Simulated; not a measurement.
A trial cell of Sn5GeO6, before relaxation:

```
Sn Ge O
1.0
     2.70498   -8.11495    0.00000
     2.70498    8.11495    0.00000
     0.00000    0.00000    4.87498
Sn Ge O
5 1 6
Direct
  0.33333 0.66667 0.23690
  0.66667 0.33333 0.23690
  0.16667 0.83333 0.76310
  0.83333 0.16667 0.76310
  0.50000 0.50000 0.76310
  0.00000 0.00000 0.23690
  0.00000 0.50000 0.00000
  0.66667 0.83333 0.00000
  0.33333 0.16667 0.00000
  0.50000 0.00000 0.00000
  0.16667 0.33333 0.00000
  0.83333 0.66667 0.00000
```

The calculation used DFT PBE, scalar-relativistic, plane waves, PAW. Cutoff 420 eV, Gaussian smearing, Γ-centred meshes. Cell and atoms relax first on a coarse mesh and then on a converged one. In between, the cell is made exact in the group found at 0.06 Å. The steps can't lower the symmetry of their start. No spin polarisation.

A guess keeps its type if space group and coordination stay and the shape of the cell changes little (axis ratios within about 15 %, angles within 6°); the volume may change.

Question: Does it keep its structure type, or change into something else?

Answer: It keeps its type. The symmetry stays Cmm2 (No. 35). The volume per atom grows by 2.8 %, from 17.8 to 18.3 Å³. The shortest distance goes from 2.23 Å (Ge–O and Sn–O) to 2.11 Å (Ge–O). Counting neighbours within 15 % of an atom's shortest distance, the start has Ge 4, O 4, Sn 4 and the end Ge 4, O 4, Sn 4.

The zero of energy is the elements' standard structures at the same level (O₂ as a molecule); no fitted shifts are applied. The references include grey tin.

Question: At what energy does it end?

Answer: −1.222 eV/atom. It lies below the elements, which doesn't yet make it stable against other compounds or structures.

The last run used an 8×8×8 mesh for its 12-atom cell and Gaussian smearing of 0.02 eV. Weakly bound directions are ill-defined at this level, which has no dispersion term. A later test with randomly moved atoms ended 5 meV/atom lower, in P1 at a loose tolerance, which is no clear verdict on its stability.

Wall times with 12 atoms in the input, where recorded: PBE single point, 8 s; PBE cell relaxation (2 runs), 52 s to 6.1 min each. They ran on 4 threads of Arm Neoverse V1. Launch command: `dft run input.yaml --threads 4 --pin off --max-ram 8192MiB --backend cpu --events-out ev --progress --plain --runs-dir out`. This isn't a like-for-like benchmark. The hosts were shared, and the program was a development build.
